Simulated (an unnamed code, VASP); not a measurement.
## Two plane-wave programs on LiH9O5

```xyz
15
Lattice="5.2848 0.0000 0.0000 0.0000 5.2848 0.0000 0.0000 0.0000 5.2848" Properties=species:S:1:pos:R:3 pbc="T T T"
O     1.4539    0.8886    3.6566
O     3.7272    4.8308    3.6770
O     5.3047    4.7284    1.3533
O     1.0723    2.0349    0.8263
O     3.9611    2.8286    5.3364
H     1.2358    1.1632    2.7466
H     2.2960    0.3663    3.5722
H     4.4592    4.8377    3.0167
H     3.8695    4.0268    4.2810
H     5.2202    5.5847    0.8959
H     4.8692    4.0955    0.7322
H     0.1260    2.3579    0.6198
H     1.3020    1.5837   -0.0313
H     3.9015    2.1076    4.6857
Li    2.4358    3.2828    0.9930
```

Alike in both runs: functional PBE; dispersion D3(BJ); k mesh 1 × 1 × 1; occupations fermi-dirac, width 0.02 eV; no spin polarisation.

The unnamed code relaxed the structure, and its values are those at the end. VASP's run is a single point on that final structure, the one shown.

|  | VASP | unnamed code |
| --- | --- | --- |
| version | VASP 6.6.1 | unnamed code |
| potentials or method | VASP PAW PBE potentials, release 64 (O, H, Li_sv) | scalar-relativistic, plane waves, PAW |
| plane-wave cutoff (eV) | 520 | 420 |
| valence electrons in the cell | 42 | 42 |

```tsv
	VASP	unnamed code	unnamed code less VASP
gap on the k mesh at the Fermi level (eV)	4.70	4.69	-0.006
rms of the force components (eV/Å)	0.101	0.103	+0.0022
dispersion energy (meV/atom)	-43.8	-43.9	-0.01
```

With one functional, cell and mesh, what is left measures potentials, basis and numerics. The unnamed code warned: «dispersion_switch_in_reach».

 PBE gaps usually lie below the measured ones, often by a third to a half.

Run times:

|  | unnamed code | VASP |
| --- | --- | --- |
| wall time | 9.8 s | not given |
| run on | 1 thread | 1 core |
| processor | Intel Xeon 6975P-C (Granite Rapids) | Intel Xeon Platinum 8375C (Ice Lake) |
| launch command | `dft run input.yaml --threads 1 --pin off --max-ram 3072MiB --backend cpu --events-out ev --progress --plain --runs-dir out` | `mpirun -np 1 vasp_gam > vasp.out` |

Each run was timed once on a shared host, so it is rough. The unnamed code's time covers its whole relaxation, of 14 steps. The unnamed code was a development build. These times show the scale of the cost.
